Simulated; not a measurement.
**Two states of Ni₂GeO₄**

```
CELL_PARAMETERS angstrom
0.00000 4.10272 4.10272
4.10272 0.00000 4.10272
4.10272 4.10272 0.00000
ATOMIC_POSITIONS crystal
Ni 0.62500 0.62500 0.62500
Ni 0.12500 0.62500 0.62500
Ni 0.62500 0.62500 0.12500
Ni 0.62500 0.12500 0.62500
Ge 0.00000 0.00000 0.00000
Ge 0.25000 0.25000 0.25000
O 0.36890 0.36890 0.36890
O 0.35670 0.88110 0.88110
O 0.36890 0.36890 0.89330
O 0.88110 0.35670 0.88110
O 0.89330 0.36890 0.36890
O 0.88110 0.88110 0.88110
O 0.36890 0.89330 0.36890
O 0.88110 0.88110 0.35670
```

Single point with PBE, with U_eff = 5.12 eV on Ni d, U_eff = 5.39 eV on O p (all-electron-ortho-atomic projectors). Cutoff 420 eV, PAW datasets, 5×5×5 Γ-centred k mesh, fermi-dirac filling (width 0.0876 eV).

State A: Ni1 up, Ni2 up, Ni3 up, Ni4 down (collinear spin). State B: Ni1 up, Ni2 up, Ni3 up, Ni4 up (collinear spin).

**Question.** Compare the two self-consistent states.

**Answer.** They are level within 1 meV an atom.

```tsv
state	free energy (meV/atom)	largest moment in a small sphere (μB)	net moment (μB/cell)	gap on mesh (eV)	pressure (GPa)	largest force (eV/Å)
A	0.6	1.77	4.00	4.40	13.5	3.05
B	0.0	1.76	8.00	4.40	13.5	3.05
```

Origin: a known structure type with other elements, at an estimated volume, so it need not be a known compound. Caveats: atoms or cell far from equilibrium; gaps of Fe, Co and Ni magnets come out low on these datasets; an odd or shifted mesh can miss the band edges, so this level's true gap may be smaller.

Two timed runs behind this (inputs of 14 atoms) took 69 s of wall time each, on 2 threads (processor not recorded). The program was a development build.
